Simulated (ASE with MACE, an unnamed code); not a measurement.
**Which site? W in place of Co in (11-22) twin boundary in hcp Co (80 atoms)**

Aim: make W in place of Co at several sites of (11-22) twin boundary in hcp Co (80 atoms), relax each, and compare their energies.

Method: Kohn-Sham DFT, PBE, PAW (set soft_2), plane waves, in the unnamed code.

**1. The starting structure**

The cell holds 80 atoms: 80 Co. Its edges and angles: a = 8.626 Å, b = 6.406 Å, c = 21.470 Å, α = 90.0°, β = 90.0°, γ = 132.3°. It derives from Co. Two grains of Co, one the mirror image of the other in the boundary plane, two boundaries a cell; of 6 trial joints (lateral shifts, openings, close atoms taken out) the lowest after a short relaxation with the MACE-MP-0b2 potential was kept (shift [0, 0] of the surface cell, opening 0.00 Å, one of each pair under 1.74 Å removed), then its atoms and the cell's length along the normal were relaxed with that potential. Lattice constants are starting values near those of PBE. Regions: lower grain, 44 atoms (44 Co); upper grain, 36 atoms (36 Co).

What the set-up can't give: The cell is under 6 Å thick along one periodic direction, so every atom has periodic images of itself close by, which move with it and show among its neighbours and in g(r).

**2. Single point at the start**

A single point comes first, to see the forces before anything moves.

The input, input.yaml:

```yaml
crystal:
  lattice:
    - [8.62561, 0.0, 0.0]
    - [-4.31281, 4.73719, 0.0]
    - [0.0, 0.0, 21.46984]
  atoms:
    - { symbol: Co, position: [0.3271, 0.14932, 0.0], spin: 1.7 }
    - { symbol: Co, position: [0.48888, 0.64932, 0.0], spin: 1.7 }
    - { symbol: Co, position: [0.1405, 0.28008, 0.05419], spin: 1.7 }
    - { symbol: Co, position: [0.30625, 0.78008, 0.05419], spin: 1.7 }
    - { symbol: Co, position: [0.45882, 0.41743, 0.10073], spin: 1.7 }
    - { symbol: Co, position: [0.12528, 0.91743, 0.10073], spin: 1.7 }
    - { symbol: Co, position: [0.27802, 0.55528, 0.15189], spin: 1.7 }
    - { symbol: Co, position: [0.44392, 0.05528, 0.15189], spin: 1.7 }
    - { symbol: Co, position: [0.09486, 0.69092, 0.20047], spin: 1.7 }
    - { symbol: Co, position: [0.26273, 0.19092, 0.20047], spin: 1.7 }
    - { symbol: Co, position: [0.41465, 0.82885, 0.25001], spin: 1.7 }
    - { symbol: Co, position: [0.08086, 0.32885, 0.25001], spin: 1.7 }
    - { symbol: Co, position: [0.23279, 0.96678, 0.29955], spin: 1.7 }
    - { symbol: Co, position: [0.40066, 0.46678, 0.29955], spin: 1.7 }
    - { symbol: Co, position: [0.0516, 0.10243, 0.34813], spin: 1.7 }
    - { symbol: Co, position: [0.21749, 0.60243, 0.34813], spin: 1.7 }
    - { symbol: Co, position: [0.37025, 0.24027, 0.39928], spin: 1.7 }
    - { symbol: Co, position: [0.03669, 0.74027, 0.39928], spin: 1.7 }
    - { symbol: Co, position: [0.18927, 0.37763, 0.44581], spin: 1.7 }
    - { symbol: Co, position: [0.35502, 0.87763, 0.44581], spin: 1.7 }
    - { symbol: Co, position: [0.00665, 0.5084, 0.5], spin: 1.7 }
    - { symbol: Co, position: [0.16842, 0.0084, 0.5], spin: 1.7 }
    - { symbol: Co, position: [0.14051, 0.28009, 0.94583], spin: 1.7 }
    - { symbol: Co, position: [0.30625, 0.78009, 0.94583], spin: 1.7 }
    - { symbol: Co, position: [0.45882, 0.41743, 0.89929], spin: 1.7 }
    - { symbol: Co, position: [0.12529, 0.91744, 0.89929], spin: 1.7 }
    - { symbol: Co, position: [0.27802, 0.55527, 0.84812], spin: 1.7 }
    - { symbol: Co, position: [0.44392, 0.05527, 0.84812], spin: 1.7 }
    - { symbol: Co, position: [0.09486, 0.69092, 0.79953], spin: 1.7 }
    - { symbol: Co, position: [0.26273, 0.19092, 0.79953], spin: 1.7 }
    - { symbol: Co, position: [0.41465, 0.82885, 0.74999], spin: 1.7 }
    - { symbol: Co, position: [0.08087, 0.32885, 0.74999], spin: 1.7 }
    - { symbol: Co, position: [0.23279, 0.96678, 0.70045], spin: 1.7 }
    - { symbol: Co, position: [0.40066, 0.46678, 0.70045], spin: 1.7 }
    - { symbol: Co, position: [0.0516, 0.10243, 0.65186], spin: 1.7 }
    - { symbol: Co, position: [0.2175, 0.60243, 0.65186], spin: 1.7 }
    - { symbol: Co, position: [0.37024, 0.24027, 0.6007], spin: 1.7 }
    - { symbol: Co, position: [0.0367, 0.74027, 0.6007], spin: 1.7 }
    - { symbol: Co, position: [0.18927, 0.37762, 0.55417], spin: 1.7 }
    - { symbol: Co, position: [0.35502, 0.87762, 0.55417], spin: 1.7 }
    - { symbol: Co, position: [0.8271, 0.14932, 0.0], spin: 1.7 }
    - { symbol: Co, position: [0.98888, 0.64932, 0.0], spin: 1.7 }
    - { symbol: Co, position: [0.6405, 0.28008, 0.05419], spin: 1.7 }
    - { symbol: Co, position: [0.80625, 0.78008, 0.05419], spin: 1.7 }
    - { symbol: Co, position: [0.95882, 0.41743, 0.10073], spin: 1.7 }
    - { symbol: Co, position: [0.62528, 0.91743, 0.10073], spin: 1.7 }
    - { symbol: Co, position: [0.77802, 0.55528, 0.15189], spin: 1.7 }
    - { symbol: Co, position: [0.94392, 0.05528, 0.15189], spin: 1.7 }
    - { symbol: Co, position: [0.59486, 0.69092, 0.20047], spin: 1.7 }
    - { symbol: Co, position: [0.76273, 0.19092, 0.20047], spin: 1.7 }
    - { symbol: Co, position: [0.91465, 0.82885, 0.25001], spin: 1.7 }
    - { symbol: Co, position: [0.58086, 0.32885, 0.25001], spin: 1.7 }
    - { symbol: Co, position: [0.73279, 0.96678, 0.29955], spin: 1.7 }
    - { symbol: Co, position: [0.90066, 0.46678, 0.29955], spin: 1.7 }
    - { symbol: Co, position: [0.5516, 0.10243, 0.34813], spin: 1.7 }
    - { symbol: Co, position: [0.71749, 0.60243, 0.34813], spin: 1.7 }
    - { symbol: Co, position: [0.87025, 0.24027, 0.39928], spin: 1.7 }
    - { symbol: Co, position: [0.53669, 0.74027, 0.39928], spin: 1.7 }
    - { symbol: Co, position: [0.68927, 0.37763, 0.44581], spin: 1.7 }
    - { symbol: Co, position: [0.85502, 0.87763, 0.44581], spin: 1.7 }
    - { symbol: Co, position: [0.50665, 0.5084, 0.5], spin: 1.7 }
    - { symbol: Co, position: [0.66842, 0.0084, 0.5], spin: 1.7 }
    - { symbol: Co, position: [0.64051, 0.28009, 0.94582], spin: 1.7 }
    - { symbol: Co, position: [0.80625, 0.78009, 0.94582], spin: 1.7 }
    - { symbol: Co, position: [0.95881, 0.41743, 0.89929], spin: 1.7 }
    - { symbol: Co, position: [0.62529, 0.91744, 0.89929], spin: 1.7 }
    - { symbol: Co, position: [0.77802, 0.55527, 0.84812], spin: 1.7 }
    - { symbol: Co, position: [0.94392, 0.05527, 0.84812], spin: 1.7 }
    - { symbol: Co, position: [0.59486, 0.69092, 0.79953], spin: 1.7 }
    - { symbol: Co, position: [0.76273, 0.19092, 0.79953], spin: 1.7 }
    - { symbol: Co, position: [0.91465, 0.82885, 0.74999], spin: 1.7 }
    - { symbol: Co, position: [0.58087, 0.32885, 0.74999], spin: 1.7 }
    - { symbol: Co, position: [0.73279, 0.96678, 0.70045], spin: 1.7 }
    - { symbol: Co, position: [0.90066, 0.46678, 0.70045], spin: 1.7 }
    - { symbol: Co, position: [0.5516, 0.10243, 0.65186], spin: 1.7 }
    - { symbol: Co, position: [0.7175, 0.60243, 0.65186], spin: 1.7 }
    - { symbol: Co, position: [0.87024, 0.24027, 0.6007], spin: 1.7 }
    - { symbol: Co, position: [0.5367, 0.74027, 0.6007], spin: 1.7 }
    - { symbol: Co, position: [0.68927, 0.37762, 0.55417], spin: 1.7 }
    - { symbol: Co, position: [0.85502, 0.87762, 0.55417], spin: 1.7 }
magnetization:
  spin_polarized: true
kpoints:
  mp_grid: { grid: [3, 3, 1] }
hamiltonian:
  xc: pbe
scf:
  occupations: { method: fermi_dirac, width: 0.1 }
  lower_state_search: "off"
output:
  forces: true
```

Launch:

```bash
$ dft run input.yaml --threads 6 --pin off --max-ram 102400MiB --backend cuda --events-out ev --progress --plain --runs-dir out
```

Numbers of over 12 decimals in the logs are rounded to 6 here.

What it wrote:

```text
Warning: the atoms were moved onto the symmetric positions of the space group found under crystal.symmetry.tolerance 1.0e-5 (fractional; no operation is sought that the atoms, as they stand in a round, miss by more than twice it, and no atom is moved by as much as it), and the run uses the moved positions. [...]
Warning: at least one further symmetry operation maps every atom of the structure, as the run holds it, onto an atom to within 2.22e-5 (fractional), and is not used: no operation is sought that the atoms, as the run holds them, miss by more than 2.00e-5, twice crystal.symmetry.tolerance (1.0e-5). [...]
[...]
Pseudopotentials: kind: paw
Pseudopotential: Co, paw, valence charge 17, recommended cutoff 420 eV (normal), Co.paw
[... 5 lines on functional and potentials left out ...]
concurrent solve slots: 4 of 6 are kept, ahead of what memory takes: no pass of the eigensolver takes more rounds on 4
device memory: the entry about to start is reckoned to put 24.0 GiB on a device that reports 78.6 GiB free
GPU FFT provider: cuFFT
GPU libraries: cuBLAS 13.8.2, cuFFT 12.4.0, cuSOLVER 12.3.4
Crystal: 80 atoms, lattice volume = 877.282 Å³
Basis set: ecut = 420 eV, 17167 PW (Γ), exchange–correlation on 120×90×288 points (8 copies of the dense FFT grid, shifted against one another)
Bands: 898, of which v1, the nominal top of the filled ones, is band 680 counted from 1 (679 counted from 0)
Symmetry: 4 space group operations
Space group: Pc (ITA 7), of the structure as read, at distance tolerance 9.6e-5 Å
Magnetic group: BNS 7.24 (UNI 31), of the structure as read, at distance tolerance 9.6e-5 Å
k-points: 4 of 9 (time reversal used)
[... 3 lines on functional and potentials left out ...]
Initial density: superposition of atomic densities (chi_scale 0.1, normalization cell)
Starting moments: Σ|m| = 136 μB on 80 of 80 sites
Initial wavefunctions: pseudopotential atomic-orbital guess
GPU buffer pool allocated for 388800 grid points (all kernels)
GPU transforms: local potential and band sums: pruned to the plane-wave sphere, on 60×45×144
[...]
iter 1 solved again at ethr=1.40e-3 eV; its pass at ethr=3.10e-3 eV (dr2=1.90e1 eV) is discarded
SCF iter   1: F=—  HF=-410086.223823 eV  |F-HF|=—  |Δ(HF+E_count)|=         —  Δρ=5.47e-2 (↑1.61e-2 ↓5.47e-2)  dr2=1.91e1  dr2_m=8.56e0  M=125.804 μB ∫|m|=128.618 μB  β_m=0.30  ethr=1.40e-3  ⟨swp⟩=2.0  Hψ=30297  notcnv=0
preconditioner: auto → Kerker (q_TF=auto, 2.935 Å⁻¹)  [metal: Δε(μ)=0.003 eV  Ē_g=8.211 eV  σ=0.100 eV  W_gap=0.01  n_scr=352 (ndim 8)  ℏωp=33.6 eV  f_vac=0.000  D(μ)=85.00/eV (n_scr^D=1082)]
spin=Collinear: Kerker preconditioning applied to the charge; magnetization (m = ρ↑ − ρ↓) channel mixes plain (no charge-response kernel on spin).
SCF iter   2: F=—  HF=-410087.766413 eV  |F-HF|=—  |Δ(HF+E_count)|=    1.54e0  Δρ=4.04e-2 (↑2.24e-2 ↓4.04e-2)  dr2=9.67e0  dr2_m=5.86e0  M=126.147 μB ∫|m|=130.842 μB  β_m=0.30  ethr=1.40e-3  ⟨swp⟩=2.0  Hψ=8809  notcnv=0
SCF iter   3: F=—  HF=-410089.219475 eV  |F-HF|=—  |Δ(HF+E_count)|=    1.45e0  Δρ=4.23e-2 (↑2.03e-2 ↓4.23e-2)  dr2=2.76e1  dr2_m=5.04e0  M=126.853 μB ∫|m|=133.033 μB  β_m=0.30  ethr=7.11e-4  ⟨swp⟩=2.1  Hψ=9613  notcnv=0  defer=464
[...]
SCF iter  16: F=—  HF=-410090.833779 eV  |F-HF|=—  |Δ(HF+E_count)|=   2.19e-3  Δρ=2.82e-4 (↑2.54e-4 ↓2.82e-4)  dr2=2.11e-4  dr2_m=5.49e-4  M=129.874 μB ∫|m|=142.610 μB  β_m=0.30  ethr=2.27e-8  ⟨swp⟩=2.0  Hψ=10123  notcnv=0  defer=971
Mixer restart at iter 16: flushing history
spin-set hold released at iteration 16 (site moments' squared step at or under half its running peak, from the soft ceiling on): the magnetisation degrees of freedom join the quasi-Newton model from the next iteration; the mixer history was flushed
SCF iter  17: F=—  HF=-410090.858020 eV  |F-HF|=—  |Δ(HF+E_count)|=   2.42e-2  Δρ=3.63e-4 (↑3.26e-4 ↓3.63e-4)  dr2=2.76e-4  dr2_m=8.94e-4  M=129.929 μB ∫|m|=142.689 μB  β_m=0.65  ethr=1.55e-8  ⟨swp⟩=2.0  Hψ=11936  notcnv=0  defer=971
SCF iter  18: F=—  HF=-410090.864837 eV  |F-HF|=—  |Δ(HF+E_count)|=   6.82e-3  Δρ=2.19e-3 (↑7.36e-4 ↓2.19e-3)  dr2=7.56e-2  dr2_m=5.54e-3  M=130.074 μB ∫|m|=142.904 μB  β_m=0.18  ethr=1.55e-8  ⟨swp⟩=2.6  Hψ=12140  notcnv=0  defer=971  recentre
[...]
SCF iter  26: F=—  HF=-410090.862741 eV  |F-HF|=—  |Δ(HF+E_count)|=   4.07e-8  Δρ=9.42e-6 (↑2.55e-6 ↓9.42e-6)  dr2=1.57e-6  dr2_m=9.99e-8  M=130.161 μB ∫|m|=143.049 μB  β_m=0.40  ethr=1.97e-11  ⟨swp⟩=2.0  Hψ=8814  notcnv=0  defer=971  recentre
SCF iter  27: F=-410090.862741 eV  HF=-410090.862741 eV  |F-HF|=3.57e-8  |Δ(HF+E_count)|=   4.26e-8  Δρ=1.45e-6 (↑9.55e-7 ↓1.45e-6)  dr2=3.97e-8  dr2_m=3.23e-9  M=130.161 μB ∫|m|=143.049 μB  ethr=7.35e-12  ⟨swp⟩=2.0  Hψ=19188  notcnv=0
SCF 1 converged in 27 iterations: F = -410090.862741 eV  dr2 = 3.97e-8
[...]
SCF converged after 27 iterations
Magnetization: 130.1615 μB (745.0807 up, 614.9193 down)
Absolute magnetization: 143.0922 μB (∫|ρ↑−ρ↓|, with the PAW one-centre terms)
Spin contamination: 2.2628 ħ² per cell (⟨S²⟩ above its minimum at these occupations)
Per-site moments (μB) at R_I (Å): [(1.741155, 1.026229), (1.741155, 1.026229), (1.719437, 0.959714), (1.719437, 0.959714), (1.696317, 1.010628), [...]
Free energy (F): -410090.862741 eV
Harris-Foulkes:  -410090.862741 eV  (|F-HF|=3.57e-8)
Internal energy: -410088.381261 eV  (E = F + TS)
E sigma→0 (E₀):  -410089.622001 eV
Entropy (-TS):   -2.481480 eV (-31.018 meV/atom)
Fermi energy:    18.474106 eV
--- Per-component energies (eV) ---
[...]
Σ components = -410090.862741   (vs F -410090.862741, Δ=0.00e0)
--- Forces (eV/Å), atoms counted from 1 ---
  atom   1  Co     0.00538111    -0.05531054     0.00167253
  atom   2  Co    -0.00538105    -0.05531054     0.00167253
  atom   3  Co     0.00257826    -0.05487655     0.00772982
  atom   4  Co    -0.00257821    -0.05487656     0.00772982
[...]
atom  80  Co    -0.00222821     0.05511962     0.00802556
  max |Σ_I F_I| component: 9.09e-7 eV/Å
```

Run time: 17 s. Hardware: 1 × NVIDIA H100 80GB HBM3 with 6 threads of AMD EPYC 7R13 (Zen 3), shared host; peak memory 1.5 GiB; 25 s of CPU time.

In the SCF lines HF is the Harris–Foulkes energy and dr2 the Hartree energy of the density residual, in eV; the loop may stop once dr2 is under the threshold and the program's other checks hold. Hψ counts applications of the Hamiltonian.

That memory is the host's; the program planned 24 GiB on the GPU.

The program notes that the atoms just miss a symmetry operation and positions were snapped to a detected symmetry.

The r.m.s. force at the start is 0.032 eV/Å.

**3. Relaxation**

The atoms are relaxed in the fixed cell, aiming at the force tolerance of the input.

The input, input.yaml:

```yaml
crystal:
  lattice:
    - [8.62561, 0.0, 0.0]
    - [-4.31281, 4.73719, 0.0]
    - [0.0, 0.0, 21.46984]
  atoms:
    [... the 80 atom lines of step 2 ...]
magnetization:
  spin_polarized: true
kpoints:
  mp_grid: { grid: [3, 3, 1] }
hamiltonian:
  xc: pbe
scf:
  occupations: { method: fermi_dirac, width: 0.1 }
  lower_state_search: "off"
output:
  forces: true
relax:
  f_tol: 0.05
  max_steps: 150
```

What it wrote:

```text
[...]
GPU FFT provider: cuFFT
GPU libraries: cuBLAS 13.8.2, cuFFT 12.4.0, cuSOLVER 12.3.4
Crystal: 80 atoms, lattice volume = 877.282 Å³
Basis set: ecut = 420 eV, 17167 PW (Γ), exchange–correlation on 120×90×288 points (8 copies of the dense FFT grid, shifted against one another)
Bands: 898, of which v1, the nominal top of the filled ones, is band 680 counted from 1 (679 counted from 0)
Symmetry: 4 space group operations
[...]
k-points: 4 of 9 (time reversal used)
[...]
Starting moments: Σ|m| = 136 μB on 80 of 80 sites
[...]
GPU buffer pool allocated for 388800 grid points (all kernels)
[...]
SCF iter  23: F=-410090.862740 eV  HF=-410090.862741 eV  |F-HF|=7.36e-7  |Δ(HF+E_count)|=   4.56e-6  Δρ=9.28e-6 (↑8.53e-6 ↓9.28e-6)  dr2=1.20e-6  dr2_m=3.92e-7  M=130.162 μB ∫|m|=143.048 μB  ethr=4.60e-9  ⟨swp⟩=1.1  Hψ=13461  notcnv=0
SCF 1 converged in 23 iterations: F = -410090.862740 eV  dr2 = 1.20e-6
[...]
relax step   1: F+E_penalty+E_count = -410090.86273980 eV  Δ(F+E_penalty+E_count) = +0.000e0 eV  max|allowed force component| = 5.532e-2 eV/Å  Δτ_max = 0.0000 Å  (23 SCF iters, dr2 threshold 6.25e-5 eV, accepted)
[...]
GPU FFT provider: cuFFT
GPU libraries: cuBLAS 13.8.2, cuFFT 12.4.0, cuSOLVER 12.3.4
[...]
Starting moments: Σ|m| = 136 μB on 80 of 80 sites; this step starts from the density that it was given
[...]
GPU buffer pool allocated for 388800 grid points (all kernels)
[...]
SCF iter  15: F=-410090.875154 eV  HF=-410090.875154 eV  |F-HF|=6.29e-8  |Δ(HF+E_count)|=   2.17e-8  Δρ=1.72e-6 (↑5.69e-7 ↓1.72e-6)  dr2=6.71e-8  dr2_m=3.15e-9  M=130.126 μB ∫|m|=143.026 μB  ethr=7.35e-12  ⟨swp⟩=1.9  Hψ=14461  notcnv=0
SCF 2 converged in 15 iterations: F = -410090.875154 eV  dr2 = 6.71e-8
[...]
relax step   2: F+E_penalty+E_count = -410090.87515351 eV  Δ(F+E_penalty+E_count) = -1.241e-2 eV  max|allowed force component| = 4.329e-2 eV/Å  Δτ_max = 0.0101 Å  (15 SCF iters, accepted)
SCF converged after 15 iterations
Magnetization: 130.1255 μB (745.0628 up, 614.9372 down)
Absolute magnetization: 143.0690 μB (∫|ρ↑−ρ↓|, with the PAW one-centre terms)
[...]
Per-site moments (μB) at R_I (Å): [(1.740483, 1.026261), (1.740483, 1.026261), (1.718737, 0.959573), (1.718737, 0.959573), (1.695476, 1.009205), [...]
Free energy (F): -410090.875154 eV
[...]
Internal energy: -410088.398684 eV  (E = F + TS)
E sigma→0 (E₀):  -410089.636919 eV
Entropy (-TS):   -2.476470 eV (-30.956 meV/atom)
Fermi energy:    18.473676 eV
[...]
--- Forces (eV/Å), atoms counted from 1 ---
  atom   1  Co     0.00270010    -0.04088476     0.00111981
  atom   2  Co    -0.00270005    -0.04088476     0.00111981
  atom   3  Co    -0.00036576    -0.03972048     0.00663111
  atom   4  Co     0.00036580    -0.03972048     0.00663111
  atom   5  Co    -0.02990218     0.04322598    -0.00336818
  atom   6  Co     0.02990213     0.04322601    -0.00336818
  atom   7  Co     0.02525905    -0.00912428    -0.01266901
  atom   8  Co    -0.02525904    -0.00912431    -0.01266901
  atom   9  Co     0.02958133     0.00866513    -0.02283828
  atom  10  Co    -0.02958134     0.00866509    -0.02283828
  atom  11  Co    -0.02135010     0.00003735    -0.00002593
  atom  12  Co     0.02135010     0.00003738    -0.00002593
  atom  13  Co     0.02970211    -0.00861718     0.02232820
  atom  14  Co    -0.02970210    -0.00861721     0.02232820
[...]
atom  79  Co    -0.00054199     0.03989144     0.00668901
  atom  80  Co     0.00054194     0.03989144     0.00668901
  max |Σ_I F_I| component: 1.99e-5 eV/Å
--- Relaxed structure (2 steps of the walk, 2 accepted, 0 SCFs on fresh bases) ---
  F+E_penalty+E_count = -410090.87515351 eV   max|allowed force component| = 4.329e-2 eV/Å
  atoms:
    - { symbol: Co, position: [0.326050, 0.147185, -9.932189357842103e-7] }
    - { symbol: Co, position: [0.487801, 0.647185, -9.932189357842105e-7] }
    - { symbol: Co, position: [0.139449, 0.278161, 0.054178] }
    - { symbol: Co, position: [0.305380, 0.778161, 0.054178] }
[...]
- { symbol: Co, position: [0.856068, 0.879538, 0.554168] }
```

The job ended after 21 s (1 × NVIDIA H100 80GB HBM3 with 6 threads; peak memory 1.7 GiB; 36 s of CPU time).

That memory is the host's; the program planned 24 GiB on the GPU.

The relaxation converged after 2 steps, 0.0124 eV below its start, with a largest force component of 0.043 eV/Å.

(Part 1 of 2 ends here.)

[Logs are printed without paths, hosts, clocks, repeated set-up lines and the standing remarks that a program may print on its own settings, such as how far it seeks lower states.]

[Hosts, paths, dates, database ids (printed as entryN), source tags and the programs' standing remarks are cut or masked in the printed files.]
